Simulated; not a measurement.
**F started in the widest void in rocksalt MgO, 65 atoms, charge +1**

All numbers come from an electronic-structure code (PAW, plane waves, no spin–orbit coupling) at the single k point (¼, ¼, ¼) without its symmetry partners. The atoms were relaxed with PBEsol in a fixed cell; other functionals are single points on those atoms unless said otherwise. The valence top and gap of the host come from its small cell on a dense mesh, with the band extrema sought between the mesh points, lined up by the mean potential, PBEsol gap 4.62 eV, HSE06 gap 6.46 eV. The charge correction uses an assumed dielectric constant of 9.8.

Relaxed structure:

```
CELL_PARAMETERS angstrom
8.42881 0.00000 0.00000
0.00000 8.42881 0.00000
0.00000 0.00000 8.42881
ATOMIC_POSITIONS crystal
O 0.24906 0.99753 0.00222
O 0.24819 0.99616 0.50182
O 0.25018 0.49776 0.00416
O 0.24276 0.49757 0.50743
O 0.74846 0.00001 0.00139
O 0.74760 0.99805 0.50113
O 0.75429 0.49979 0.99502
O 0.74523 0.49796 0.49953
O 0.99782 0.24878 0.00222
O 0.99643 0.24792 0.50182
O 0.00027 0.74819 0.00139
O 0.99831 0.74734 0.50113
O 0.49802 0.24991 0.00416
O 0.49781 0.24248 0.50744
O 0.50007 0.75400 0.99505
O 0.49822 0.74499 0.49954
O 0.99837 0.99811 0.25169
O 0.99828 0.99802 0.75164
O 0.99786 0.49794 0.25171
O 0.99794 0.49801 0.75178
O 0.49821 0.99760 0.25171
O 0.49827 0.99766 0.75180
O 0.55229 0.55219 0.19311
O 0.49812 0.49785 0.75206
O 0.24330 0.24304 0.25116
O 0.24803 0.24776 0.75347
O 0.25089 0.74470 0.25179
O 0.24915 0.74720 0.75184
O 0.74496 0.25063 0.25178
O 0.74747 0.24888 0.75183
O 0.75482 0.75457 0.25102
O 0.74851 0.74824 0.74957
Mg 0.99846 0.99820 0.00071
Mg 0.99802 0.99777 0.50260
Mg 0.99967 0.49870 0.99833
Mg 0.99721 0.49749 0.50513
Mg 0.49898 0.99941 0.99834
Mg 0.49775 0.99696 0.50514
Mg 0.49569 0.49541 0.98103
Mg 0.49996 0.49972 0.52360
Mg 0.24653 0.24626 0.00263
Mg 0.24670 0.24644 0.50291
Mg 0.24927 0.74899 0.00082
Mg 0.24697 0.74708 0.50277
Mg 0.74927 0.24902 0.00081
Mg 0.74734 0.24672 0.50275
Mg 0.74988 0.74960 0.00050
Mg 0.74965 0.74938 0.50043
Mg 0.24429 0.99740 0.25205
Mg 0.24692 0.99755 0.75198
Mg 0.22838 0.49842 0.25048
Mg 0.24398 0.49736 0.75252
Mg 0.75233 0.99923 0.25105
Mg 0.74965 0.99823 0.75150
Mg 0.76688 0.49774 0.25287
Mg 0.75206 0.49884 0.75021
Mg 0.99765 0.24405 0.25205
Mg 0.99781 0.24667 0.75197
Mg 0.99949 0.75205 0.25105
Mg 0.99849 0.74937 0.75150
Mg 0.49870 0.22805 0.25044
Mg 0.49763 0.24373 0.75253
Mg 0.49795 0.76670 0.25295
Mg 0.49911 0.75178 0.75021
F 0.44246 0.44205 0.31241
```

Chemical potentials μ are those of reference phases of the elements at zero temperature by the same functional (the usual solids, diamond for C, grey Sn, and the molecules H2, N2, O2, F2, Cl2, Br2 and S8).

| functional | E(defect) − E(host) − Σ nμ + q·E_VBM (eV) | monopole (eV) | alignment (eV) | formation energy at E_F = VBM (eV) | moment (μB) | wall time, shared host |
| --- | --- | --- | --- | --- | --- | --- |
| PBEsol | 1.58 | 0.25 | 0.10 | 1.93 | 0 (no spin) | 8.8 s on NVIDIA GB200 (relaxation) |

Task: Estimate the formation energy and moment that HSE06 gives on these atoms.

Result: 1.63 eV at E_F = VBM (1.26 eV before the monopole term 0.25 eV and the alignment 0.12 eV), moment 0 (no spin).

Task: How does the monopole term follow by hand for this cubic cell?

Result: q²·α·e²/(4πε₀)/(2εL) with the Madelung constant α = 2.837 and e²/4πε₀ = 14.40 eV·Å: 1 × 2.837 × 14.40 / (2 × 9.8 × 8.429) = 0.25 eV.

HSE06 one-electron levels near the gap (the ten most localised at most), from the host's valence top, not corrected for the charge's images:

| level (eV) | spin | filling | atoms sharing it | element of the atom with most weight |
| --- | --- | --- | --- | --- |
| -0.09 | both | 2.00 | 30.7 | spread |
| -0.08 | both | 2.00 | 31.1 | spread |
| 1.88 | both | 0.00 | 2.9 | O |

All elements are taken at their own reference at once; growth conditions shift these energies, within the limits that competing phases set.

One k point and a cell of this size can leave errors of several tenths of an eV in such numbers.
